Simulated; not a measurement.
Crystal: AlP.

```
Al P
1.0
     0.00000    2.82125    2.82125
     2.82125    0.00000    2.82125
     2.82125    2.82125    0.00000
Al P
1 1
Direct
  0.50000 0.50000 0.50000
  0.00000 0.00000 0.00000
```

The cell was built by a generator and needn't be a form met in nature.

| Item | Value |
| --- | --- |
| Program | unnamed code |
| Task | relaxation of cell and atoms |
| Functional | PBEsol |
| Dispersion | D4 |
| Potentials or basis | built-in PAW |
| Cutoff | 420 eV (not typed: the program's choice for these potentials) |
| k mesh | 8 × 8 × 8 |
| Occupations | fermi-dirac, width 0.05 eV |
| Spin | no spin polarisation |

At the start: volume 22.46 Å³/atom.

Question: How do energy, volume and symmetry change on relaxing?

Answer: It ends after 6 steps and the volume is 15.62 Å³/atom (-30.4 %); space group Fm-3m (No. 225, to 0.05 Å).

Step by step:
```tsv
step	energy change (eV)	largest force (eV/Å)	volume (Å³)
1	0.0000	0.0000	44.91
2	-0.6873	0.0000	38.66
3	-1.0878	0.0000	33.01
4	-1.1137	0.0000	30.51
5	-1.1203	0.0000	31.25
6	-1.1195	0.0000	31.25
```

Final structure:
```cif
data_structure
_symmetry_space_group_name_H-M 'P 1'
_symmetry_Int_Tables_number 1
_cell_length_a 3.5354
_cell_length_b 3.5354
_cell_length_c 3.5354
_cell_angle_alpha 60.000
_cell_angle_beta 60.000
_cell_angle_gamma 60.000
_cell_volume 31.25
loop_
_atom_site_label
_atom_site_type_symbol
_atom_site_fract_x
_atom_site_fract_y
_atom_site_fract_z
_atom_site_occupancy
Al1 Al 0.50000 0.50000 0.50000 1
P1 P 0.00000 0.00000 0.00000 1
```

Caveat: the volume moved by over 15 %; the plane-wave basis is chosen anew once the cell has moved, so the energies of steps on either side of that aren't comparable; pairwise dispersion overbinds metals, which lowers pressure and volume; the PAW data sets come from PBE, with cores solved anew for the run's functional, which leaves a small shift of forces and pressure.

Timing: the PBEsol+D4 cell relaxation behind this (2 atoms in its input) took 3.8 s of wall time on 2 threads of Arm Neoverse V2, with a peak memory of 0.29 GiB. Command: `dft run input.yaml --threads 2 --pin off --max-ram 5632MiB --backend cpu --events-out ev --progress --plain --runs-dir out`. The host was shared, and the program was a development build.
